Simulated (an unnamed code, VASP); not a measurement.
# CuC3 (Cu(111)/C(111) interface): VASP beside the unnamed code, part 2 of 2

Aim: how closely do two programs agree when they are given the same cell, functional and k mesh? The cell is taken from a series of runs on this material, whose earlier steps may have relaxed, scaled, displaced or heated it; both programs get it as it stands.

VASP 6.6.1 and the unnamed code.

So far. Step 2 (VASP: single point, PBEsol, pair 1): The run ends at a pressure of -5.23 GPa, with forces up to 4.4 eV/Å.

**4. Differences**

Known differences besides the potentials themselves: the data sets hold 558 valence electrons in the unnamed code (on its default PAW (the set named soft_2) files) and 414 in VASP; the cutoff is 420 eV in the unnamed code and 600 eV in VASP (PREC = Accurate, projectors in real space); the unnamed code makes its cores anew for this functional, VASP keeps those of its PBE data sets. Total energies have different zeros and are not compared.

Both answers:

```tsv
quantity	unnamed code	VASP	difference
pressure (GPa)	-5.72	-5.23	-0.49
```

Forces on 9 of the 72 atoms, those with the largest forces and the largest differences (eV/Å; atoms numbered as in POSCAR):

```tsv
atom	unnamed code x, y, z	VASP x, y, z
C19	2.486, 1.220, -3.368	2.505, 1.228, -3.396
C24	-0.023, 0.187, 2.084	-0.027, 0.192, 2.134
C48	0.175, -1.951, 1.896	0.184, -1.971, 1.939
C49	-1.398, -0.475, -2.713	-1.408, -0.478, -2.743
C55	0.904, -0.187, -3.005	0.911, -0.188, -3.029
C61	-0.810, 0.198, -3.366	-0.820, 0.203, -3.404
C66	-0.606, 0.265, 2.669	-0.611, 0.263, 2.717
C67	-0.013, -0.255, -3.284	-0.015, -0.255, -3.320
C72	0.181, 1.415, 2.393	0.179, 1.427, 2.440
```

The forces differ by 13 meV/Å r.m.s., which is 1.2 % of the r.m.s. force of 1.101 eV/Å (both taken over all components).

**5. VASP: single point, PBEsol, pair 2**

A single point takes one fixed geometry, so differences don't come from the geometry; what else differs is listed under the comparison.

File INCAR:

```
SYSTEM = CuC3
PREC = Accurate
ENCUT = 600
EDIFF = 1E-06
NELM = 120
ISMEAR = -1
SIGMA = 0.025
LREAL = Auto
ALGO = Normal
GGA = PS
NBANDS = 264
LASPH = .TRUE.
LORBIT = 11
LWAVE = .FALSE.
LCHARG = .FALSE.
ISIF = 2
GGA_COMPAT = .FALSE.
EFERMI = MIDGAP
KPAR = 4
```

File POSCAR:

```
CuC3
1.0
    6.7181000000      0.0000000000      0.0000000000
   -1.4396100000      7.4804300000      0.0000000000
    0.0000000000      0.0000000000     10.5568300000
Cu C
18 54
Direct
    0.5810400000      0.8201100000      0.0191200000
    0.3784700000      0.4525300000      0.2158800000
    0.5811000000      0.4868100000      0.0190800000
    0.3785200000      0.1192200000      0.2158800000
    0.5811400000      0.1534800000      0.0191100000
    0.3784700000      0.7858800000      0.2159000000
    0.2477900000      0.9312700000      0.0191200000
    0.0451100000      0.5636500000      0.2159100000
    0.2477400000      0.5979100000      0.0191200000
    0.0451800000      0.2303100000      0.2158700000
    0.2477600000      0.2645700000      0.0191100000
    0.0451800000      0.8969600000      0.2158600000
    0.9144100000      0.7090500000      0.0191000000
    0.7118000000      0.3414400000      0.2158800000
    0.9144200000      0.3757100000      0.0191300000
    0.7118400000      0.0080600000      0.2158700000
    0.9144700000      0.0423700000      0.0191000000
    0.7118100000      0.6747700000      0.2158900000
    0.6995000000      0.4256200000      0.4396400000
    0.8101400000      0.6104600000      0.3986700000
    0.5904800000      0.5740500000      0.6397300000
    0.7013000000      0.4258800000      0.5955400000
    0.8149500000      0.6111500000      0.8365300000
    0.5922300000      0.5743800000      0.7955800000
    0.6995100000      0.7589600000      0.4396100000
    0.8101400000      0.9437900000      0.3986700000
    0.5904700000      0.9073900000      0.6397300000
    0.7012900000      0.7592100000      0.5955600000
    0.8149400000      0.9444800000      0.8365300000
    0.5922300000      0.9077100000      0.7955900000
    0.3661700000      0.5367400000      0.4396100000
    0.4768100000      0.7215700000      0.3986900000
    0.2571500000      0.6851600000      0.6397300000
    0.3679700000      0.5369900000      0.5955700000
    0.4816100000      0.7222700000      0.8365500000
    0.2589000000      0.6855000000      0.7956000000
    0.0328300000      0.3145000000      0.4396200000
    0.1434700000      0.4993500000      0.3986800000
    0.9238200000      0.4629400000      0.6397200000
    0.0346200000      0.3147700000      0.5955400000
    0.1482800000      0.5000500000      0.8365400000
    0.9255700000      0.4632800000      0.7955800000
    0.6995000000      0.0922800000      0.4396000000
    0.8101400000      0.2771100000      0.3986800000
    0.5904800000      0.2407100000      0.6397200000
    0.7012900000      0.0925500000      0.5955500000
    0.8149500000      0.2778300000      0.8365300000
    0.5922300000      0.2410600000      0.7955700000
    0.3661800000      0.8700600000      0.4396000000
    0.4768100000      0.0549000000      0.3986700000
    0.2571400000      0.0184800000      0.6397300000
    0.3679500000      0.8703200000      0.5955600000
    0.4816200000      0.0556000000      0.8365300000
    0.2589000000      0.0188200000      0.7955700000
    0.0328300000      0.6478500000      0.4396200000
    0.1434700000      0.8326700000      0.3986700000
    0.9238200000      0.7962700000      0.6397300000
    0.0346300000      0.6481000000      0.5955600000
    0.1482800000      0.8333700000      0.8365400000
    0.9255600000      0.7966000000      0.7955800000
    0.3661600000      0.2033900000      0.4396200000
    0.4768100000      0.3882400000      0.3986800000
    0.2571500000      0.3518400000      0.6397300000
    0.3679600000      0.2036500000      0.5955400000
    0.4816200000      0.3889300000      0.8365400000
    0.2589100000      0.3521700000      0.7955700000
    0.0328300000      0.9811600000      0.4395900000
    0.1434600000      0.1660000000      0.3986700000
    0.9238200000      0.1296000000      0.6397300000
    0.0346300000      0.9814200000      0.5955700000
    0.1482900000      0.1667100000      0.8365300000
    0.9255600000      0.1299300000      0.7955500000
```

File KPOINTS:

```
Automatic mesh
0
Gamma
2 2 1
0 0 0
```

Potentials, in the order of the species: Cu and C (PBE family, release 64).

The run is started by

```console
$ mpirun -np 8 vasp_std
```

Numbers of over 12 decimals in the logs are rounded to 6 here.

What it wrote:

```text
[banner, memory and clock lines left out]
running    8 mpi-ranks, on    1 nodes
[...]
[... a notice as in an earlier step ...]

 [... a notice as in an earlier step ...]

 LDA part: xc-table for (Slater+PW92), standard interpolation
 POSCAR, INCAR and KPOINTS ok, starting setup
[...]
entering main loop
       N       E                     dE             d eps       ncg     rms          rms(c)
DAV:   1     0.610152179915E+04    0.61015E+04   -0.17386E+05  2128   0.246E+03
DAV:   2     0.123719641521E+04   -0.48643E+04   -0.44800E+04  2112   0.685E+02
DAV:   3    -0.282757664683E+03   -0.15200E+04   -0.13610E+04  2112   0.321E+02
DAV:   4    -0.599388903202E+03   -0.31663E+03   -0.28812E+03  3248   0.150E+02
[...]
DAV:  19    -0.575685950295E+03    0.41650E-05   -0.44144E-05  2792   0.681E-02    0.115E-02
DAV:  20    -0.575685949495E+03    0.79934E-06   -0.24066E-05  2216   0.343E-02    0.514E-03
DAV:  21    -0.575685949731E+03   -0.23540E-06   -0.64702E-06  2232   0.189E-02
   1 F= -.57568595E+03 E0= -.57568595E+03  d E =-.469636E-06
```

OUTCAR, selected parts (step 5):

```text
 POSITION                                       TOTAL-FORCE (eV/Angst)
 -----------------------------------------------------------------------------------
      2.72285      6.13478      0.20185         0.013082      0.009822     -0.028595
      1.89113      3.38512      2.27901        -0.010762      0.008116      0.032464
      3.20307      3.64155      0.20142         0.009091      0.008374     -0.026321
      2.37130      0.89182      2.27901        -0.012031      0.005938      0.033196
      3.68321      1.14810      0.20174         0.009750      0.008521     -0.029915
      1.41124      5.87872      2.27922        -0.010538      0.006456      0.033071
      0.32401      6.96630      0.20185         0.010385      0.008145     -0.030270
     -0.50838      4.21634      2.27933        -0.010397      0.006494      0.031775
      0.80358      4.47262      0.20185         0.009506      0.008141     -0.028367
     -0.02803      1.72282      2.27890        -0.013255      0.006568      0.033909
      1.28360      1.97910      0.20174         0.011083      0.010207     -0.030300
     -0.98775      6.70965      2.27880        -0.012210      0.008441      0.034748
      5.12234      5.30400      0.20164         0.011492      0.008565     -0.028266
      4.29040      2.55412      2.27901        -0.010942      0.006242      0.034030
[...]
-----------------------------------------------------------------------------------
    total drift:                               -0.011108     -0.003500     -0.015472

  FREE ENERGIE OF THE ION-ELECTRON SYSTEM (eV)
  ---------------------------------------------------
  free  energy   TOTEN  =      -575.6859497308 eV

  energy  without entropy=     -575.6859492612  energy(sigma->0) =     -575.68594950
```

The run ends at a pressure of -9.10 GPa, with forces up to 0.038 eV/Å.

**6. The unnamed code: single point, PBEsol, pair 2**

The same cell, functional, mesh and smearing now go to the unnamed code, which takes its cutoff from its data sets.

The cell is taken from a series of runs on this material, whose earlier steps may have relaxed, scaled, displaced or heated it; both programs get it as it stands.

File input.yaml:

```yaml
crystal:
  lattice:
    - [6.7181, 0.0, 0.0]
    - [-1.43961, 7.48043, 0.0]
    - [0.0, 0.0, 10.55683]
  atoms:
    - { symbol: Cu, position: [0.58104, 0.82011, 0.01912] }
    - { symbol: Cu, position: [0.37847, 0.45253, 0.21588] }
    - { symbol: Cu, position: [0.5811, 0.48681, 0.01908] }
    - { symbol: Cu, position: [0.37852, 0.11922, 0.21588] }
    - { symbol: Cu, position: [0.58114, 0.15348, 0.01911] }
    - { symbol: Cu, position: [0.37847, 0.78588, 0.2159] }
    - { symbol: Cu, position: [0.24779, 0.93127, 0.01912] }
    - { symbol: Cu, position: [0.04511, 0.56365, 0.21591] }
    - { symbol: Cu, position: [0.24774, 0.59791, 0.01912] }
    - { symbol: Cu, position: [0.04518, 0.23031, 0.21587] }
    - { symbol: Cu, position: [0.24776, 0.26457, 0.01911] }
    - { symbol: Cu, position: [0.04518, 0.89696, 0.21586] }
    - { symbol: Cu, position: [0.91441, 0.70905, 0.0191] }
    - { symbol: Cu, position: [0.7118, 0.34144, 0.21588] }
    - { symbol: Cu, position: [0.91442, 0.37571, 0.01913] }
    - { symbol: Cu, position: [0.71184, 0.00806, 0.21587] }
    - { symbol: Cu, position: [0.91447, 0.04237, 0.0191] }
    - { symbol: Cu, position: [0.71181, 0.67477, 0.21589] }
    - { symbol: C, position: [0.6995, 0.42562, 0.43964] }
    - { symbol: C, position: [0.81014, 0.61046, 0.39867] }
    - { symbol: C, position: [0.59048, 0.57405, 0.63973] }
    - { symbol: C, position: [0.7013, 0.42588, 0.59554] }
    - { symbol: C, position: [0.81495, 0.61115, 0.83653] }
    - { symbol: C, position: [0.59223, 0.57438, 0.79558] }
    - { symbol: C, position: [0.69951, 0.75896, 0.43961] }
    - { symbol: C, position: [0.81014, 0.94379, 0.39867] }
    - { symbol: C, position: [0.59047, 0.90739, 0.63973] }
    - { symbol: C, position: [0.70129, 0.75921, 0.59556] }
    - { symbol: C, position: [0.81494, 0.94448, 0.83653] }
    - { symbol: C, position: [0.59223, 0.90771, 0.79559] }
    - { symbol: C, position: [0.36617, 0.53674, 0.43961] }
    - { symbol: C, position: [0.47681, 0.72157, 0.39869] }
    - { symbol: C, position: [0.25715, 0.68516, 0.63973] }
    - { symbol: C, position: [0.36797, 0.53699, 0.59557] }
    - { symbol: C, position: [0.48161, 0.72227, 0.83655] }
    - { symbol: C, position: [0.2589, 0.6855, 0.7956] }
    - { symbol: C, position: [0.03283, 0.3145, 0.43962] }
    - { symbol: C, position: [0.14347, 0.49935, 0.39868] }
    - { symbol: C, position: [0.92382, 0.46294, 0.63972] }
    - { symbol: C, position: [0.03462, 0.31477, 0.59554] }
    - { symbol: C, position: [0.14828, 0.50005, 0.83654] }
    - { symbol: C, position: [0.92557, 0.46328, 0.79558] }
    - { symbol: C, position: [0.6995, 0.09228, 0.4396] }
    - { symbol: C, position: [0.81014, 0.27711, 0.39868] }
    - { symbol: C, position: [0.59048, 0.24071, 0.63972] }
    - { symbol: C, position: [0.70129, 0.09255, 0.59555] }
    - { symbol: C, position: [0.81495, 0.27783, 0.83653] }
    - { symbol: C, position: [0.59223, 0.24106, 0.79557] }
    - { symbol: C, position: [0.36618, 0.87006, 0.4396] }
    - { symbol: C, position: [0.47681, 0.0549, 0.39867] }
    - { symbol: C, position: [0.25714, 0.01848, 0.63973] }
    - { symbol: C, position: [0.36795, 0.87032, 0.59556] }
    - { symbol: C, position: [0.48162, 0.0556, 0.83653] }
    - { symbol: C, position: [0.2589, 0.01882, 0.79557] }
    - { symbol: C, position: [0.03283, 0.64785, 0.43962] }
    - { symbol: C, position: [0.14347, 0.83267, 0.39867] }
    - { symbol: C, position: [0.92382, 0.79627, 0.63973] }
    - { symbol: C, position: [0.03463, 0.6481, 0.59556] }
    - { symbol: C, position: [0.14828, 0.83337, 0.83654] }
    - { symbol: C, position: [0.92556, 0.7966, 0.79558] }
    - { symbol: C, position: [0.36616, 0.20339, 0.43962] }
    - { symbol: C, position: [0.47681, 0.38824, 0.39868] }
    - { symbol: C, position: [0.25715, 0.35184, 0.63973] }
    - { symbol: C, position: [0.36796, 0.20365, 0.59554] }
    - { symbol: C, position: [0.48162, 0.38893, 0.83654] }
    - { symbol: C, position: [0.25891, 0.35217, 0.79557] }
    - { symbol: C, position: [0.03283, 0.98116, 0.43959] }
    - { symbol: C, position: [0.14346, 0.166, 0.39867] }
    - { symbol: C, position: [0.92382, 0.1296, 0.63973] }
    - { symbol: C, position: [0.03463, 0.98142, 0.59557] }
    - { symbol: C, position: [0.14829, 0.16671, 0.83653] }
    - { symbol: C, position: [0.92556, 0.12993, 0.79555] }
kpoints:
  mp_grid: { grid: [2, 2, 1] }
hamiltonian:
  xc: pbesol
scf:
  occupations: { method: fermi_dirac, width: 0.025 }
output:
  forces: true
  stress: true
  populations: true
  dos:
    method: { smearing: { sigma: 0.1 } }
    de: 0.1
    projected:
      site_lists:
        C: [18, 19, 20, 21, 22, 23, 24, 25, 26, 27, 28, 29, 30, 31, 32, 33, 34, 35, 36, 37, 38, 39, 40, 41, 42, 43, 44, 45, 46, 47, 48, 49, 50, 51, 52, 53, 54, 55, 56, 57, 58, 59, 60, 61, 62, 63, 64, 65, 66, 67, 68, 69, 70, 71]
        Cu: [0, 1, 2, 3, 4, 5, 6, 7, 8, 9, 10, 11, 12, 13, 14, 15, 16, 17]
  eigenvalues: true
  write_density: true
  write_potential: true
  volumetric_format: npy
```

The run is started by

```console
$ dft run input.yaml --threads 4 --pin off --max-ram 8192MiB --backend cpu --events-out ev --progress --plain --runs-dir out
```

What it wrote:

```text
[...]
Crystal: 72 atoms, lattice volume = 530.526 Å³
Basis set: ecut = 420 eV, 10357 PW (Γ), exchange–correlation on 90×108×144 points (8 copies of the dense FFT grid, shifted against one another)
Bands: 351, of which v1, the nominal top of the filled ones, is band 279 counted from 1 (278 counted from 0)
Symmetry: 1 space group operations
[...]
k-points: 4
[...]
--- Löwdin populations: 72 sites ---
  site symbol       q [e]
     0     Cu     18.6136
     1     Cu     18.6141
     2     Cu     18.6135
     3     Cu     18.6141
     4     Cu     18.6136
     5     Cu     18.6141
     6     Cu     18.6136
     7     Cu     18.6140
[...]
68      C      3.9740
    69      C      3.9739
    70      C      4.2391
    71      C      3.9926
  spilling = 0.005831 (of n_electrons = 558.000000)
[key lines of the parts left out:]
SCF converged after 10 iterations
Free energy (F): -131896.024126 eV
Fermi energy:    14.670585 eV
```

Elapsed: 35 s, on 4 threads of Arm Neoverse V2, shared host; peak memory 3.4 GiB.

**7. Comparison**

What differs besides the data sets and the points named for the pairs above, as far as they apply: the data sets hold 558 valence electrons in the unnamed code (on its default PAW (the set named soft_2) files) and 414 in VASP. Total energies have different zeros and are not compared.

The two programs side by side:

```tsv
quantity	unnamed code	VASP	difference
pressure (GPa)	-9.58	-9.10	-0.47
gap on the k mesh (eV)	0.713	0.724	-0.011
```

The largest component of a force difference here is 14 meV/Å. A gap on the mesh is an upper bound, since the band edges may lie between its points.

**8. What came out**

```
r.m.s. force difference (single point, PBEsol, pair 1)         : 1.2 % of the r.m.s. force
difference in gap on the k mesh (single point, PBEsol, pair 2) : -0.011 eV
r.m.s. force difference (single point, PBEsol, pair 2)         : 6.9 meV/Å
```

The r.m.s. force difference is 6.9 meV/Å (single point, PBEsol, pair 2), within the 12 meV/Å picked in this series as the mark of a large difference. The data sets hold unlike numbers of valence electrons (558 in the unnamed code and 414 in VASP), so part of the differences may come from the potentials. How closely two codes agree says nothing of how well the functional describes the real material.

[Lines on the potential files, build, host, timing and source positions are cut from VASP's logs without a mark.]

[Logs are printed without paths, hosts, clocks, repeated set-up lines and the standing remarks that a program may print on its own settings, such as how far it seeks lower states.]

[Hosts, paths, dates, database ids (printed as entryN), source tags and the programs' standing remarks are cut or masked in the printed files.]

[VASP runs that did not converge can be left out without a line of their own.]
